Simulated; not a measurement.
**Structures of AlSi$_{3}$: which is lowest?**

Plane-wave DFT with scalar-relativistic PAW potentials, cutoff 420 eV, Γ-centred meshes chosen by cell and gap, Gaussian smearing with energies taken to zero width. Every cell was relaxed (cell and atoms) in a run of its own, within the symmetry of its start. Functional: PBE.

Relaxed structures (starts from databases or built by putting these elements on another compound's sites):
A. Fm-3m, 4 atoms in the computed cell, a = 6.250 Å; sites (symmetry × multiplicity) Al m-3m × 4, Si -43m × 8 + m-3m × 4; start: built
B. Pm-3n, 8 atoms in the computed cell, a = 4.957 Å; sites (symmetry × multiplicity) Al m-3. × 2, Si -4m.2 × 6; start: built
C. I4/mmm, 4 atoms in the computed cell, a = 3.875 Å, c = 7.915 Å; sites (symmetry × multiplicity) Al 4/mmm × 2, Si -4m2 × 4 + 4/mmm × 2; start: built
D. C2/m, 8 atoms in the computed cell, a = 5.536 Å, b = 4.932 Å, c = 9.518 Å, β = 93.5°; sites (symmetry × multiplicity) Al m × 4, Si m × 4 + m × 4 + m × 4; start: built
E. Pm-3m, 4 atoms in the computed cell, a = 3.901 Å; sites (symmetry × multiplicity) Al m-3m × 1, Si 4/mm.m × 3; start: built

Rank them by energy. Could pressure change the order?

| structure | group | E − E(lowest) (meV/atom) | V (Å³/atom) | gap on mesh (eV) |
| --- | --- | --- | --- | --- |
| D | C2/m | 0.0 | 16.21 | 0.00 |
| E | Pm-3m | 120 | 14.84 | 0.00 |
| C | I4/mmm | 122 | 14.86 | 0.00 |
| A | Fm-3m | 165 | 15.26 | 0.00 |
| B | Pm-3n | 178 | 15.23 | 0.00 |

D is lowest, 120 meV/atom under E. E is denser by 1.37 Å³/atom, so pressure favours it: ΔE/ΔV, with ΔE in eV and 1 eV/Å³ = 160.2 GPa, gives about 14 GPa for equal enthalpy if both cells were rigid, a rough figure since the two compress differently. Other structures may lie lower than all of these, and vibrations aren't counted.

Cost: 5 timed runs behind this (PBE cell relaxation; inputs of 4 to 8 atoms) took 16 s to 5.1 min of wall time each (median 26 s), on one thread of Arm Neoverse V1. Launch command: `dft run input.yaml --threads 1 --pin off --max-ram 2560MiB --backend cpu --events-out ev --progress --plain --runs-dir out`. The hosts were shared with other jobs. The program was a development build.
